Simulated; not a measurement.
# 64-atom supercell of zincblende SiGe

Wanted: energy, pressure and frontier levels of the defect-free cell (PBEsol, HSE06 and r²SCAN).

Program: an electronic-structure code, PAW, plane waves. These are calculated values, not measurements.

## 1. The system as built

64 atoms (32 Si, 32 Ge); a = 11.079 Å, b = 11.079 Å, c = 11.079 Å, α = 90.00°, β = 90.00°, γ = 90.00°.

The runs, in order: (2) PBEsol single point at the Γ point alone, on 7 threads of Arm Neoverse-V2; (3) HSE06 single point at the Γ point alone, on 7 threads of Arm Neoverse-V2; (4) r²SCAN single point at the Γ point alone, on 7 threads of Arm Neoverse-V2.

## 2. PBEsol single point

The input, in.yaml:

```yaml
crystal:
  lattice:
    - [11.079496, 0.000000, 0.000000]
    - [0.000000, 11.079496, 0.000000]
    - [0.000000, 0.000000, 11.079496]
  atoms:
    - { symbol: Si, position: [0.000000, 0.000000, 0.000000] }
    - { symbol: Si, position: [0.000000, 0.000000, 0.500000] }
    - { symbol: Si, position: [0.000000, 0.500000, 0.000000] }
    - { symbol: Si, position: [0.000000, 0.500000, 0.500000] }
    - { symbol: Si, position: [0.500000, 0.000000, 0.000000] }
    - { symbol: Si, position: [0.500000, 0.000000, 0.500000] }
    - { symbol: Si, position: [0.500000, 0.500000, 0.000000] }
    - { symbol: Si, position: [0.500000, 0.500000, 0.500000] }
    - { symbol: Si, position: [0.250000, 0.250000, 0.000000] }
    - { symbol: Si, position: [0.250000, 0.250000, 0.500000] }
    - { symbol: Si, position: [0.250000, 0.750000, 0.000000] }
    - { symbol: Si, position: [0.250000, 0.750000, 0.500000] }
    - { symbol: Si, position: [0.750000, 0.250000, 0.000000] }
    - { symbol: Si, position: [0.750000, 0.250000, 0.500000] }
    - { symbol: Si, position: [0.750000, 0.750000, 0.000000] }
    - { symbol: Si, position: [0.750000, 0.750000, 0.500000] }
    - { symbol: Si, position: [0.250000, 0.000000, 0.250000] }
    - { symbol: Si, position: [0.250000, 0.000000, 0.750000] }
    - { symbol: Si, position: [0.250000, 0.500000, 0.250000] }
    - { symbol: Si, position: [0.250000, 0.500000, 0.750000] }
    - { symbol: Si, position: [0.750000, 0.000000, 0.250000] }
    - { symbol: Si, position: [0.750000, 0.000000, 0.750000] }
    - { symbol: Si, position: [0.750000, 0.500000, 0.250000] }
    - { symbol: Si, position: [0.750000, 0.500000, 0.750000] }
    - { symbol: Si, position: [0.000000, 0.250000, 0.250000] }
    - { symbol: Si, position: [0.000000, 0.250000, 0.750000] }
    - { symbol: Si, position: [0.000000, 0.750000, 0.250000] }
    - { symbol: Si, position: [0.000000, 0.750000, 0.750000] }
    - { symbol: Si, position: [0.500000, 0.250000, 0.250000] }
    - { symbol: Si, position: [0.500000, 0.250000, 0.750000] }
    - { symbol: Si, position: [0.500000, 0.750000, 0.250000] }
    - { symbol: Si, position: [0.500000, 0.750000, 0.750000] }
    - { symbol: Ge, position: [0.125000, 0.125000, 0.125000] }
    - { symbol: Ge, position: [0.125000, 0.125000, 0.625000] }
    - { symbol: Ge, position: [0.125000, 0.625000, 0.125000] }
    - { symbol: Ge, position: [0.125000, 0.625000, 0.625000] }
    - { symbol: Ge, position: [0.625000, 0.125000, 0.125000] }
    - { symbol: Ge, position: [0.625000, 0.125000, 0.625000] }
    - { symbol: Ge, position: [0.625000, 0.625000, 0.125000] }
    - { symbol: Ge, position: [0.625000, 0.625000, 0.625000] }
    - { symbol: Ge, position: [0.375000, 0.375000, 0.125000] }
    - { symbol: Ge, position: [0.375000, 0.375000, 0.625000] }
    - { symbol: Ge, position: [0.375000, 0.875000, 0.125000] }
    - { symbol: Ge, position: [0.375000, 0.875000, 0.625000] }
    - { symbol: Ge, position: [0.875000, 0.375000, 0.125000] }
    - { symbol: Ge, position: [0.875000, 0.375000, 0.625000] }
    - { symbol: Ge, position: [0.875000, 0.875000, 0.125000] }
    - { symbol: Ge, position: [0.875000, 0.875000, 0.625000] }
    - { symbol: Ge, position: [0.375000, 0.125000, 0.375000] }
    - { symbol: Ge, position: [0.375000, 0.125000, 0.875000] }
    - { symbol: Ge, position: [0.375000, 0.625000, 0.375000] }
    - { symbol: Ge, position: [0.375000, 0.625000, 0.875000] }
    - { symbol: Ge, position: [0.875000, 0.125000, 0.375000] }
    - { symbol: Ge, position: [0.875000, 0.125000, 0.875000] }
    - { symbol: Ge, position: [0.875000, 0.625000, 0.375000] }
    - { symbol: Ge, position: [0.875000, 0.625000, 0.875000] }
    - { symbol: Ge, position: [0.125000, 0.375000, 0.375000] }
    - { symbol: Ge, position: [0.125000, 0.375000, 0.875000] }
    - { symbol: Ge, position: [0.125000, 0.875000, 0.375000] }
    - { symbol: Ge, position: [0.125000, 0.875000, 0.875000] }
    - { symbol: Ge, position: [0.625000, 0.375000, 0.375000] }
    - { symbol: Ge, position: [0.625000, 0.375000, 0.875000] }
    - { symbol: Ge, position: [0.625000, 0.875000, 0.375000] }
    - { symbol: Ge, position: [0.625000, 0.875000, 0.875000] }
kpoints:
  mp_grid: { grid: [1, 1, 1] }
hamiltonian:
  xc: pbesol
scf:
  occupations: { method: fermi_dirac, width: 0.01 }
output:
  forces: true
  eigenvalues: true
  stress: true
  populations: true
  eigenstates: { kpoints: [[0, 0, 0]], e_range: [-6.0, 6.0], localisation: true }
```

On the command line:

```bash
dft run in.yaml --threads 7 --pin off --max-ram 13300MiB --runs-dir r --events-out ev --progress --plain
```

Only the run's report was kept, not its log:

| item | value |
| --- | --- |
| plane waves | 26745 |
| k points | 1 |
| bands | 352 |
| electrons | 576 |
| SCF iterations | 8 |
| free energy (eV) | -155990.6346 |
| E at zero smearing (eV) | -155990.6346 |
| Fermi energy (eV) | 7.713 |
| largest force (eV/Å) | 0.000 on atom 1 |
| pressure (GPa) | 0.46 |

Run time: 16 s. Hardware: 7 threads of Arm Neoverse-V2, shared host; peak memory 2.9 GiB.

Spacing of the frontier levels at the Γ point alone: 0.48 eV (7.472 to 7.954 eV).

The states next to the gap (eigenstates.tsv), from the top filled level:

| level (eV) | spin | filling | atoms sharing it | main element | its share | largest atom |
| --- | --- | --- | --- | --- | --- | --- |
| 0.00 | both | 2.00 | 64.0 | Ge | 0.51 | – |
| 0.00 | both | 2.00 | 64.0 | Ge | 0.51 | – |
| 0.00 | both | 2.00 | 64.0 | Ge | 0.51 | – |
| 0.48 | both | 0.00 | 59.1 | Si | 0.64 | – |
| 0.48 | both | 0.00 | 59.1 | Si | 0.64 | – |
| 0.48 | both | 0.00 | 59.1 | Si | 0.64 | – |
| 0.79 | both | 0.00 | 62.5 | Ge | 0.58 | – |
| 0.79 | both | 0.00 | 62.5 | Ge | 0.58 | – |

## 3. Single point with HSE06

in.yaml: that of step 2 with these lines changed.

```diff
@@ -73,3 +73,3 @@
 hamiltonian:
-  xc: pbesol
+  xc: hse06
 scf:
@@ -79,3 +79,2 @@
   eigenvalues: true
-  stress: true
   populations: true
```

On the command line:

```bash
dft run in.yaml --threads 7 --pin off --max-ram 13300MiB --runs-dir r --events-out ev --progress --plain
```

The log of this run was not kept. Its report gave:

| item | value |
| --- | --- |
| plane waves | 26745 |
| k points | 1 |
| bands | 352 |
| electrons | 576 |
| SCF iterations | 15 |
| outer exchange loops | 2 |
| free energy (eV) | -157820.7369 |
| E at zero smearing (eV) | -157820.7369 |
| Fermi energy (eV) | 7.790 |
| largest force (eV/Å) | 0.000 on atom 1 |

Wall time 6.1 min (7 threads of Arm Neoverse-V2, shared host); peak memory 9 GiB.

Spacing of the frontier levels at the Γ point alone: 1.20 eV (7.188 to 8.393 eV).

The states next to the gap (eigenstates.tsv), from the top filled level:

| level (eV) | spin | filling | atoms sharing it | main element | its share | largest atom |
| --- | --- | --- | --- | --- | --- | --- |
| 0.00 | both | 2.00 | 64.0 | Ge | 0.50 | – |
| 0.00 | both | 2.00 | 64.0 | Ge | 0.50 | – |
| 0.00 | both | 2.00 | 64.0 | Ge | 0.50 | – |
| 1.20 | both | 0.00 | 59.4 | Si | 0.64 | – |
| 1.20 | both | 0.00 | 59.4 | Si | 0.64 | – |
| 1.20 | both | 0.00 | 59.4 | Si | 0.64 | – |
| 1.49 | both | 0.00 | 62.5 | Ge | 0.58 | – |
| 1.49 | both | 0.00 | 62.5 | Ge | 0.58 | – |

## 4. r²SCAN on the same atoms

in.yaml: that of step 3 with these lines changed.

```diff
@@ -73,3 +73,3 @@
 hamiltonian:
-  xc: hse06
+  xc: r2scan
 scf:
```

On the command line:

```bash
dft run in.yaml --threads 7 --pin off --max-ram 13300MiB --runs-dir r --events-out ev --progress --plain
```

Only the run's report was kept, not its log:

| item | value |
| --- | --- |
| plane waves | 34505 |
| k points | 1 |
| bands | 352 |
| electrons | 576 |
| SCF iterations | 7 |
| free energy (eV) | -158135.0137 |
| E at zero smearing (eV) | -158135.0137 |
| Fermi energy (eV) | 7.823 |
| largest force (eV/Å) | 0.000 on atom 1 |

Wall time 22 s (7 threads of Arm Neoverse-V2, shared host); peak memory 4.8 GiB.

Spacing of the frontier levels at the Γ point alone: 0.81 eV (7.417 to 8.229 eV).

The states next to the gap (eigenstates.tsv), from the top filled level:

| level (eV) | spin | filling | atoms sharing it | main element | its share | largest atom |
| --- | --- | --- | --- | --- | --- | --- |
| 0.00 | both | 2.00 | 64.0 | Ge | 0.51 | – |
| 0.00 | both | 2.00 | 64.0 | Ge | 0.51 | – |
| 0.00 | both | 2.00 | 64.0 | Ge | 0.51 | – |
| 0.81 | both | 0.00 | 59.3 | Si | 0.64 | – |
| 0.81 | both | 0.00 | 59.3 | Si | 0.64 | – |
| 0.81 | both | 0.00 | 59.3 | Si | 0.64 | – |
| 1.12 | both | 0.00 | 62.5 | Ge | 0.58 | – |
| 1.12 | both | 0.00 | 62.5 | Ge | 0.58 | – |

## 5. Outcome

| level | time | top filled to lowest empty (eV) | energy (eV/atom) | pressure (GPa) |
| --- | --- | --- | --- | --- |
| PBEsol | 16 s (7 CPU threads) | 0.48 | -2437.3537 | 0.46 |
| HSE06 | 6.1 min (7 CPU threads) | 1.20 | -2465.9490 | - |
| r²SCAN | 22 s (7 CPU threads) | 0.81 | -2470.8596 | - |

**In words.** At the same k points, PBEsol gives a spacing 0.72 eV smaller and r²SCAN gives a spacing 0.39 eV smaller than the 1.20 eV of HSE06. The HSE06 single point took about 22 times as long as the PBEsol one on the same kind of device. No spin–orbit coupling is included; with elements this heavy it would shift the edges. With one k point the spacing samples only the states that fold onto it, so it can exceed the gap over the zone.
